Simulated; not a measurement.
# Structure relaxation of CaS3

Theory: DFT r2SCAN, scalar-relativistic, plane waves, PAW. Cutoff 500 eV, Γ-centred k mesh, Gaussian smearing, no spin polarisation in the final step.

CaS3 was placed on the BiF3 (D0_3) structure type (Fm-3m, No. 225), with Ca in place of Bi, S in place of F, at a guessed volume.

```xyz
4
Lattice="0.0000 3.7368 3.7368 3.7368 0.0000 3.7368 3.7368 3.7368 0.0000" Properties=species:S:1:pos:R:3 pbc="T T T"
Ca    0.0000    0.0000    0.0000
S     3.7368    3.7368    3.7368
S     1.8684    1.8684    1.8684
S     5.6052    5.6052    5.6052
```

Steps on the 4×4×4 mesh (4 atoms). 5 of 5 steps are shown, and the free energy counts from the last. Trial steps that were taken back and renewals of the plane-wave basis can be among the rows.

```
step  ΔF (meV/atom) V (Å³/atom) P (GPa)
   1          228.4        26.09    -9.02
   2           54.5        22.46    -5.73
   3            1.9        19.18     1.68
   4           -0.6        19.83    -0.35
   5            0.0        19.83    -0.36
```

A final relaxation ran on a 12×12×12 mesh. The relaxed crystal, Fm-3m (No. 225):

```cif
data_structure
_symmetry_space_group_name_H-M 'Fm-3m'
_symmetry_Int_Tables_number 225
_cell_length_a 6.8160
_cell_length_b 6.8160
_cell_length_c 6.8160
_cell_angle_alpha 90.000
_cell_angle_beta 90.000
_cell_angle_gamma 90.000
_cell_volume 316.65
loop_
_atom_site_label
_atom_site_type_symbol
_atom_site_symmetry_multiplicity
_atom_site_Wyckoff_symbol
_atom_site_fract_x
_atom_site_fract_y
_atom_site_fract_z
_atom_site_occupancy
Ca1 Ca 4 a 0.00000 0.00000 0.00000 1
S1 S 4 b 0.50000 0.00000 0.00000 1
S2 S 8 c 0.25000 0.75000 0.75000 1
```

| Item | Value |
| --- | --- |
| Volume per atom | 19.79 Å³ |
| Density | 2.86 g/cm³ |
| Energy over the elements | -0.17 eV/atom |
| Gap on the 12×12×12 mesh | 0 eV (a metal) |

Formation energies are uncorrected and refer to the elements' standard structures at the same level.

The final run used a 12×12×12 mesh on its 4-atom cell and 0.10 eV smearing. For metals, differences of a few meV/atom aren't resolved.

A structure relaxed within its symmetry needn't be a true minimum.

Cost: 3 runs of about 1.3 core-minutes in all, on Arm Neoverse V1 (shared hosts).